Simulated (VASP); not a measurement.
Input of a VASP 6.6.1 run:

File INCAR:

```
  PREC = Accurate
  ENCUT = 520
  EDIFF = 1E-6
  ISMEAR = 0
  SIGMA = 0.03
  LREAL = False
  LASPH = True
  NELM = 60
  ALGO = Fast
  ISIF = 2
  LWAVE = False
  LCHARG = True
  LDIPOL = True
  IDIPOL = 3
  DIPOL = 0.5 0.5 0.500
  GGA = PE
  LVHAR = True
  LVACPOTAV = True
  KPAR = 4
```

Contents of KPOINTS:

```
Automatic mesh
0
Gamma
  8 8 1
```

Contents of POSCAR:

```
Si4Br                                   
1.0
    3.8668983000      0.0000000000      0.0000000000
   -1.9334491000      3.3488322000      0.0000000000
    0.0000000000      0.0000000000     19.7612019600
  Si              Br            
     8     2
Direct
     0.0000000000000000    1.0000000000000000    0.2407046313345734
     0.6666669999999968    0.3333330000000032    0.2797635478908791
     0.6666669999999968    0.3333330000000032    0.3998641968025360
     0.3333330000000032    0.6666669999999968    0.4400041767028645
     0.3333330000000032    0.6666669999999968    0.5600009132971304
     0.0000000000000000    1.0000000000000000    0.6001408931974661
     0.0000000000000000    1.0000000000000000    0.7202364521091209
     0.6666669999999968    0.3333330000000032    0.7592953686654265
     0.6666669999999968    0.3333330000000032    0.8728239080288023
     0.0000000000000000    1.0000000000000000    0.1271760919711978
```

Potentials or basis: VASP PAW PBE potentials, release 64 (Si, Br).

The run is started by

```sh
$ cat potpaw_PBE.64/Si/POTCAR potpaw_PBE.64/Br/POTCAR > POTCAR
$ mpirun -np 4 vasp_std > vasp.out
```

Predict the band gap on the k mesh.

0.85 eV, indirect (least direct gap 1.49 eV).

Predict the largest force.

0.009 eV/Å.

Forces on the atoms (eV/Å):
```
Si   0.000  0.000  0.009
Si   0.000  0.000  0.008
Si   0.000  0.000  0.007
Si   0.000  0.000  0.009
Si   0.000  0.000 -0.009
Si   0.000  0.000 -0.007
Si   0.000  0.000 -0.008
Si   0.000  0.000 -0.009
Br   0.000  0.000 -0.009
Br   0.000  0.000  0.009
```

Time and hardware: the VASP run behind this needed 47 s of wall time on 4 MPI ranks of Intel Xeon Platinum 8375C (Ice Lake). The host was shared with other jobs, which can slow a run.
